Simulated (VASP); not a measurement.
In NbC (rock salt type) the Nb atom of the primitive cell, with all its periodic images, is moved by 0.06 Å along [111].

```
Nb C
1.0
     0.00000    2.24500    2.24500
     2.24500    0.00000    2.24500
     2.24500    2.24500    0.00000
Nb C
1 1
Cartesian
  0.0346 0.0346 0.0346
  2.2450 2.2450 2.2450
```

The calculation used HSE06, plane waves, standard recommended PAW potentials in VASP 6.6.1.

Cutoff 520 eV; orbitals from an earlier step on the same cell; potentials Nb_sv C; PREC = Accurate; HFSCREEN = 0.208; HFRCUT = 0; PRECFOCK = Normal; k-mesh 4×4×4 Γ-centred; Fermi–Dirac smearing of 0.1 eV; no spin polarisation.

Question: What force results?

Answer: The force on it along the displacement is -0.3263 eV/Å, a force constant of 5.44 eV/Å². The cell stands under a pressure of -6.8 GPa, which shifts the constant from its value at the relaxed volume.

| atom | Fx (eV/Å) | Fy (eV/Å) | Fz (eV/Å) |
| --- | --- | --- | --- |
| Nb1 | -0.1884 | -0.1884 | -0.1884 |
| C2 | 0.1884 | 0.1884 | 0.1884 |

The k-mesh is coarse, so these values belong to this mesh and can lie far from the converged ones. Potentials made with PBE were used with another functional.

Timing: the VASP run behind this (2 atoms in its input) took 4.3 min of wall time on one MPI rank (processor not recorded). Command: `vasp_std`. The host was shared with other jobs.
